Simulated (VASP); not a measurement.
# RuN: single point with PBE

RuN:

```
CELL_PARAMETERS angstrom
1.38258 0.79823 3.27497
-1.38258 0.79823 3.27497
0.00000 -1.59647 3.27497
ATOMIC_POSITIONS crystal
Ru 0.21908 0.21908 0.21908
N 0.42980 0.42980 0.42980
```

The cell was built by a generator and needn't be a form met in nature.

| Property | Result |
| --- | --- |
| Program | VASP 6.6.1 |
| Task | single point |
| Functional | PBE |
| Potentials or basis | VASP PAW PBE potentials, release 64 (Ru_pv, N) |
| Cutoff | 520 eV |
| k mesh | 11 × 11 × 11 |
| Occupations | fermi-dirac, width 0.05 eV |
| Spin | no spin polarisation |
| Further INCAR settings | ALGO = Normal; EDIFF = 1e-07; NBANDS = 16 |

```
Pressure               : 0.1 GPa
Largest force          : 0.023 eV/Å
Band gap on the k mesh : none (metal or under the smearing width)
```

Forces in eV/Å, atoms in the order of the input:
```
Ru   0.000  0.000 -0.023
N    0.000  0.000  0.023
```

Stress tensor (GPa, compression positive):
```
-0.06  0.00  0.00
 0.00 -0.06  0.00
 0.00  0.00  0.31
```

Levels at points of the mesh, in eV from the Fermi level:
| k point | band 6 | band 7 | band 8 | band 9 | band 10 | band 11 | band 12 | band 13 | band 14 | band 15 |
| --- | --- | --- | --- | --- | --- | --- | --- | --- | --- | --- |
| (0.00, 0.00, 0.00) | -5.02 | -5.02 | -1.85 | -1.85 | -0.90 | 3.18 | 3.18 | 4.79 | 9.68 | 11.71 |

It took 49 s on 1 thread of Intel(R) Xeon(R) Platinum 8488C (Sapphire Rapids) (shared host), peak memory 0.19 GiB.
